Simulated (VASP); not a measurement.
Runs of VASP 6.6.1 on InHg. It takes space group Fm-3m (No. 225, cubic). The conventional cell has a = 6.138 Å, b = 6.138 Å, c = 6.138 Å, α = 90.00°, β = 90.00°, γ = 90.00°. In (site symmetry m-3m) is surrounded by 6 Hg at 3.07 Å. Hg (site symmetry m-3m) is surrounded by 6 In at 3.07 Å. The cell was built by a generator and needn't be a form met in nature.

```csv
level,gap on the mesh (eV),pressure (GPa),relaxed volume (Å³/atom)
revPBE+D3,none,0.0,27.27
revPBE+D3(BJ),none,0.0,(b)
revPBE+D2,none,-0.1,22.87
revPBE,none,0.0,30.70
revPBE+dDsC,none,0.0,(a)
revPBE+D4,none,0.0,27.39
```

Alike in all rows: task relaxation of cell and atoms; potentials or basis VASP PAW PBE potentials, release 64 (In_d, Hg); no spin polarisation; cell relaxed; k mesh 8 × 8 × 8; cutoff (eV) 600; smearing fermi-dirac 0.05 eV.

Task: Fill in the values left out.

Result: (a) 26.61; (b) 26.83.

Caveats: the PAW data sets were made with another functional, which shifts forces and pressure a little; pairwise dispersion overbinds metals, which lowers pressure and volume (some runs); atom-pairwise D2, TS and ULG terms overbind metals (some runs); the volume moved by over 15 % at a fixed basis, so the end points are rough (some runs).

A k mesh can miss the band edges, and the runs leave out spin-orbit coupling on Hg, In.

A gap of «none» marks a metal or a gap under the smearing width.

Cost: 6 timed runs behind this (inputs of 2 atoms) took 47 s to 2 min of wall time each (median 73 s), on one MPI rank of Intel Xeon 6975P-C (Granite Rapids). Of these: revPBE+D3(BJ) cell relaxation, 47 s; revPBE+D3 cell relaxation, 50 s; revPBE cell relaxation, 69 s; revPBE+D4 cell relaxation, 76 s; revPBE+D2 cell relaxation, 2 min. Each time covers all that its run computed. The hosts were shared with other jobs.
